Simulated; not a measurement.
A crystal relaxed with r2SCAN has space group P-4m2 (No. 115) and a = 4.114 Å, c = 5.833 Å.

```json
{"atom": "Xx", "site": "1a", "x": "0.0000", "y": "0.0000", "z": "0.0000"}
{"atom": "Al", "site": "2g", "x": "0.0000", "y": "0.5000", "z": "0.7776"}
{"atom": "Sb", "site": "1c", "x": "0.5000", "y": "0.5000", "z": "0.5000"}
```

r2SCAN gives an indirect gap of 0.97 eV, from Γ to M; the least direct gap is 0.98 eV at Γ. Least and direct gap differ so little that the kind isn't settled. A second conduction valley, at Γ, lies only 5 meV higher, so their order isn't settled. The HSE06 gap is direct at Γ: 1.26 eV. A second conduction valley, at M, lies only 8 meV higher, so their order isn't settled. With PBE the gap is 0.66 eV and direct, at Γ. Meshes: r2SCAN 6×6×4, HSE06 4×4×4, PBE 6×6×4. r2SCAN's ε∞ is 8.8 along x and y, 9.1 along z.

Q: Which element is Xx?
A. Bi
B. N
C. As
D. P

A: D. Xx is P: Al2SbP as one 4-atom ordering (P-4m2) on the zincblende lattice. P is surrounded by 4 Al at 2.43 Å; Al is surrounded by 2 P at 2.43 Å and 2 Sb at 2.62 Å; Sb is surrounded by 4 Al at 2.62 Å.

(Calculated; spin-unpolarised; the phase may be known or hypothetical.)

Spin-orbit coupling is left out, which matters wherever the heavy atoms make up the band edges.

The meshes of the hybrids are coarse, so their gaps aren't converged to the digits shown.

Time and hardware: 7 timed runs behind this (inputs of 4 atoms) took 2.2 to 60 s of wall time each (median 11 s), on 2 threads (processor not recorded). Among them: PBE band structure, 2.2 s; r2SCAN single point, 3.6 s; PBE relaxation, 6.9 s; r2SCAN relaxation, 11 s; HSE06 single point, 34 s. This isn't a like-for-like benchmark. The program was a development build.
